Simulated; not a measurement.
# NaTaSe2 (P6_3/mmc) at 2 levels of theory

One geometry, relaxed with PBE; plane waves with PAW potentials, scalar-relativistic. No spin polarisation. Gaps are the least over mesh and band path; pressure is positive in compression.

```
Na Ta Se
1.0
     3.55128    0.00000    0.00000
    -1.77564    3.07549    0.00000
     0.00000    0.00000   15.07139
Na Ta Se
2 2 4
Cartesian
  0.0000 0.0000 0.0000
  0.0000 0.0000 7.5357
  0.0000 0.0000 3.7678
  0.0000 0.0000 11.3035
  0.0000 2.0503 2.1191
  1.7756 1.0252 9.6548
  0.0000 2.0503 5.4166
  1.7756 1.0252 12.9523
```

```csv
level,cutoff (eV),k mesh,gap (eV),pressure (GPa)
PBE,420,12×12×4,0.45,0.0
```

Task: What comes out on the same cell with r2SCAN?

Result:
```json
{"level": "r2SCAN", "cutoff (eV)": "500", "k mesh": "12×12×4", "gap (eV)": "0.66", "pressure (GPa)": "-1.5"}
```

Spin-orbit coupling matters for the bands of heavy elements and is left out.

The structure comes from a generated guess; another structure or a mixture of phases may lie lower.

Wall times with 8 atoms in the input, where recorded: PBE cell relaxation, 3.5 min; PBE single point, 4.1 min; r2SCAN single point, 6.1 min. They ran on one thread of Arm Neoverse V1. Each time covers all that its run computed. The hosts were shared, so the times are rough. The program was a development build.
